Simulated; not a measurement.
SrCl2 in the CdCl2 structure (no longer in that coordination), relaxed with r2SCAN+rVV10, was run under altered settings. All numbers are computed, without spin polarisation but where a row says otherwise.

```
Sr Cl
1.0
     2.45672    1.41839    4.01532
    -2.45672    1.41839    4.01532
     0.00000   -2.83678    4.01532
Sr Cl
1 2
Direct
  0.00000 0.00000 0.00000
  0.24995 0.24995 0.24995
  0.75005 0.75005 0.75005
```

The base run's other keys:
```yaml
kpoints:
  mp_grid: { grid: [4, 4, 4] }
hamiltonian:
  xc: hse06
scf:
  occupations: { method: fixed }
  n_extra_bands: 4
```

It takes 12 iterations with 1639 plane waves at 420 eV and 13 k points, and leaves a mean stress of +0.92 GPa. The gap over this mesh is 6.668 eV. It ran on 4 threads of Arm Neoverse N1, with other jobs on the host.

Outcomes, with energy and stress as changes against the base:
```
                                     setting    outcome  ΔF (meV/atom)  Δ mean stress (GPa)  gap on the mesh (eV)  iterations  wall time
                        hamiltonian.xc: hiss    refused              –                    –                     –           –      1.6 s
PBE hybrid, exx coeff 0.15, omega 0.2078 1/Å  converged              –                 +0.2                 6.151          11       16 s
PBE hybrid, exx coeff 0.35, omega 0.2078 1/Å  converged              –                 -0.2                 7.193          13       17 s
              scf.occupations: gaussian 0.05  converged            0.0                  0.0                 6.668          12       16 s
```
A dash marks a value that wasn't obtained or can't be compared. Stress is positive in compression. The base took 16 s.

- hamiltonian.xc: hiss. It is rejected at once. Error: inconsistent input (scf.exx.singularity, hamiltonian.xc): left to auto with a screened hybrid — auto would keep the own limit of the kernel of several ranges that all end (none), and with it the interaction's periodic images, which move energies and levels by what the mesh and the cell leave; type `singularity […]
- PBE hybrid, exx coeff 0.15, omega 0.2078 1/Å. That is 15 % exact exchange, screened with ω = 0.2078 1/Å, against HSE06's 25 % screened at 0.208 1/Å. The mean stress moves by +0.2 GPa and the gap on the mesh by -0.518 eV (to 6.151). Totals of different functionals aren't comparable.
- PBE hybrid, exx coeff 0.35, omega 0.2078 1/Å. That is 35 % exact exchange, screened with ω = 0.2078 1/Å, against HSE06's 25 % screened at 0.208 1/Å. The mean stress moves by -0.2 GPa and the gap on the mesh by +0.525 eV (to 7.193). Totals of different functionals aren't comparable.

Within 1 meV an atom, 0.1 GPa and 0.005 eV of the base stay: scf.occupations: gaussian 0.05.

The program warns that its thresholds are loose for a hybrid's stress.

The meshes of the hybrids are coarse, so their gaps aren't converged to the digits shown.
